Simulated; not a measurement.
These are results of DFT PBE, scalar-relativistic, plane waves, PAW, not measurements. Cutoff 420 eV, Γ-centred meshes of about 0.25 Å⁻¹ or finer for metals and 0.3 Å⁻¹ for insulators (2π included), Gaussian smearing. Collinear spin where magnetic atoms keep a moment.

Temperature and zero-point effects are left out.

Compare these two cells of MnB4W, each relaxed at this level.

1. (ferromagnetic moments up to 0.2 μB)

```
Mn B W
1.0
     2.87066    0.00000    0.00000
    -1.43533    2.48606    0.00000
     0.00000    0.00000    7.35708
Mn B W
1 4 1
Cartesian
  0.0000 0.0000 0.0000
  0.0000 0.0000 5.3006
  1.4353 0.8287 5.9699
  1.4353 0.8287 1.3872
  0.0000 0.0000 2.0564
  1.4353 0.8287 3.6785
```

2. (ferromagnetic moments up to 2.2 μB)

```
Mn B W
1.0
     3.03792    0.00000    0.00000
     0.00000    3.09942    0.00000
     0.00000    0.00000    5.31933
Mn B W
1 4 1
Direct
  0.00000 0.00000 0.00000
  0.00000 0.50000 0.67464
  0.50000 0.50000 0.83964
  0.00000 0.50000 0.32536
  0.50000 0.50000 0.16036
  0.50000 0.00000 0.50000
```

Task: Which is lower in energy, and by how much?

Result: Cell 1 is lower, by 140 meV/atom. Cell 1 has space group P-6m2 (No. 187), 8.8 Å³/atom and no gap on its mesh; cell 2 has space group Pmmm (No. 47), 8.3 Å³/atom and no gap. Counting B atoms around Mn and W (those within 1.25 times the shortest such distance or 1.15 times the sum of covalent radii), cell 1 has Mn 8, W 8 and cell 2 has Mn 12, W 12. Cell 1 and cell 2 both hold B–B nets. The lower one is the more open, so pressure narrows the difference. Both come from trial cells of a structure search, whose lowest cell (P-6m2, 8.5 Å³/atom) lies 23 meV/atom below the lower of the two.

Spin–orbit coupling, which can matter for W, is left out. The magnetic state reached may not be the lowest. Cells relaxed within their symmetry can be saddle points. Some structure types and database cells were kept out of the candidates from the start, so a known form may be missing.

Timing: 3 of the runs behind this (PBE cell relaxation; inputs of 6 to 12 atoms) took 63 s to 7.3 min of wall time each, on one thread of Intel Xeon 6975P-C (Granite Rapids). Launch command: `dft run input.yaml --threads 1 --pin off --max-ram 2560MiB --backend cpu --events-out ev --progress --plain --runs-dir out`. The hosts were shared, so the times are rough. The program was a development build.
